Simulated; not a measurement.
**Two states of MnNi3**

```
CELL_PARAMETERS angstrom
3.75183 0.00000 0.00000
-0.13298 3.66980 0.00000
0.00000 0.00000 18.79567
ATOMIC_POSITIONS crystal
Ni 0.09990 0.56236 0.54777
Ni 0.51884 0.01343 0.53832
Ni 0.54220 0.51768 0.46634
Mn 0.06329 0.89292 0.45223
```

Level: PBE, dipole correction along c; 420 eV; 5×5×1 (shifted by 0.5, 0, 0 steps) mesh; gaussian occupations (width 0.1786 eV); the program, fixed geometry.

State A: Ni1 down, Ni2 down, Ni3 down, Mn4 down (collinear spin). State B: no moments (no spin polarisation).

Question: Compare the two self-consistent states.

Answer: State A is lower by 338.8 meV an atom at zero smearing; in free energy at this smearing B lies +326.5 meV an atom from A.

| state | free energy (meV/atom) | largest moment in a small sphere (μB) | net moment (μB/cell) | gap on mesh (eV) | pressure (GPa) | largest force (eV/Å) |
| --- | --- | --- | --- | --- | --- | --- |
| A | 0.0 | 3.32 | 5.68 | metal | 0.5 | 2.71 |
| B | 326.5 | 0.00 | 0.00 | metal | -1.6 | 2.27 |

Origin: a slab in vacuum, so it need not be a known compound. Caveats: the exchange-correlation potential is rough where the density is thin; the k mesh is coarse if the cell is a metal; atoms or cell far from equilibrium; wide smearing; stress is the mean over slab and vacuum.

Run times: of two timed runs behind this (inputs of 4 atoms), the shorter took 76 s of wall time and the longer 2.4 min, on one thread (processor not recorded). The program was a development build.
